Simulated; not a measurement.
AgI (rocksalt), relaxed with r2SCAN, was run in a plane-wave code under altered settings. All numbers are computed, without spin polarisation but where a row says otherwise.

```xyz
2
Lattice="0.0000 3.0626 3.0626 3.0626 0.0000 3.0626 3.0626 3.0626 0.0000" Properties=species:S:1:pos:R:3 pbc="T T T"
Ag    0.0000    0.0000    0.0000
I     3.0626    3.0626    3.0626
```

The base run's other keys:
```yaml
kpoints:
  mp_grid: { grid: [4, 4, 4] }
hamiltonian:
  xc: hse06
scf:
  occupations: { method: fixed }
  n_extra_bands: 4
```

It takes 12 iterations with 1139 plane waves at 420 eV and 8 k points, and leaves a mean stress of +0.80 GPa. The gap over this mesh is 1.821 eV. It ran on 4 threads of Arm Neoverse N1, on a shared host.

Outcomes, with energy and stress as changes against the base:
```tsv
setting	outcome	ΔF (meV/atom)	Δ mean stress (GPa)	gap on the mesh (eV)	iterations	wall time
PBE hybrid, exx coeff 0.2, omega 0.5 1/Å	converged	–	+0.2	1.198	13	12 s
PBE hybrid, exx coeff 1.0, omega 0.1 1/Å	converged	–	-0.3	7.148	20	16 s
PBE hybrid, exx coeff 0.1, omega 0.3 1/Å	converged	–	+0.1	1.040	12	12 s
hamiltonian.xc: cam_b3lyp	converged	–	+1.4	4.447	16	16 s
PBE hybrid, exx coeff 1.5, omega 0.1 1/Å	refused	–	–	–	–	0.05 s
scf.occupations: methfessel_paxton 0.05	converged	0.0	0.0	1.821	12	13 s
```
A dash marks a value that wasn't obtained or can't be compared. Stress is positive in compression. The base took 11 s.

- PBE hybrid, exx coeff 0.2, omega 0.5 1/Å. That is 20 % exact exchange, screened with ω = 0.5 1/Å, against HSE06's 25 % screened at 0.208 1/Å. The mean stress moves by +0.2 GPa and the gap on the mesh by -0.623 eV (to 1.198). Totals of different functionals aren't comparable.
- PBE hybrid, exx coeff 1.0, omega 0.1 1/Å. That is 100 % exact exchange, screened with ω = 0.1 1/Å, against HSE06's 25 % screened at 0.208 1/Å. The mean stress moves by -0.3 GPa and the gap on the mesh by +5.326 eV (to 7.148). Totals of different functionals aren't comparable. The program warns that on this mesh the truncation of the exchange isn't bounded, so part of the change can be an error of the mesh.
- PBE hybrid, exx coeff 0.1, omega 0.3 1/Å. That is 10 % exact exchange, screened with ω = 0.3 1/Å, against HSE06's 25 % screened at 0.208 1/Å. The mean stress moves by +0.1 GPa and the gap on the mesh by -0.782 eV (to 1.040). Totals of different functionals aren't comparable.
- hamiltonian.xc: cam_b3lyp. The mean stress moves by +1.4 GPa and the gap on the mesh by +2.625 eV (to 4.447). It's another functional on the same cell, so totals aren't comparable.
- PBE hybrid, exx coeff 1.5, omega 0.1 1/Å. The program doesn't start. Error: invalid value for `hamiltonian.xc.exx.coeff`: must be finite and in (0, 1]; got 1.5

Within 1 meV an atom, 0.1 GPa and 0.005 eV of the base stay: scf.occupations: methfessel_paxton 0.05.

No spin-orbit coupling is included; it can move band edges with weight on the heavy atoms by tenths of an eV.

The program warns that its thresholds are loose for a hybrid's stress.

The meshes of the hybrids are coarse, so their gaps aren't converged to the digits shown.
